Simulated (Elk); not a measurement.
A metal with nuclear charge 49.51 (In–Sn)

The nuclei carry fractional charges, and the cell as many electrons: an alchemical model of alloying.

Elk 11.2.3 (with local patches), all-electron APW+lo, PBEsol, scalar-relativistic bands, R·Kmax = 7.5, lmax = 8, energies extrapolated to zero smearing, Fermi–Dirac smearing of 0.082 eV, spheres of 2.60 bohr, meshes bcc 14×14×14, fcc 14×14×14, hcp 13×13×7; all structures at 27.76 Å³/atom, hcp at c/a = 1.62. For eight real non-magnetic metals such differences agreed with a second LAPW code within 2 meV/atom on the same meshes, but the meshes themselves leave up to 10 meV/atom. N(EF) comes from the interpolated density of states. The volume was set, not relaxed.

**Question.** Which structure is lowest at this volume?

**Answer.** fcc, 12 meV/atom below hcp:

```csv
structure,"E − E(bcc, no spin) (meV/atom)","N(EF), interpolated DOS (states/eV/atom)"
bcc,0.0,0.55
fcc,-12.4,0.54
hcp,-0.3,0.53
```

Run times: 3 timed runs behind this took 22 to 47 s of wall time each, on one thread of Arm Neoverse N1. Launch command: `OMP_NUM_THREADS=1 elk`. The hosts were shared, so the times are rough.
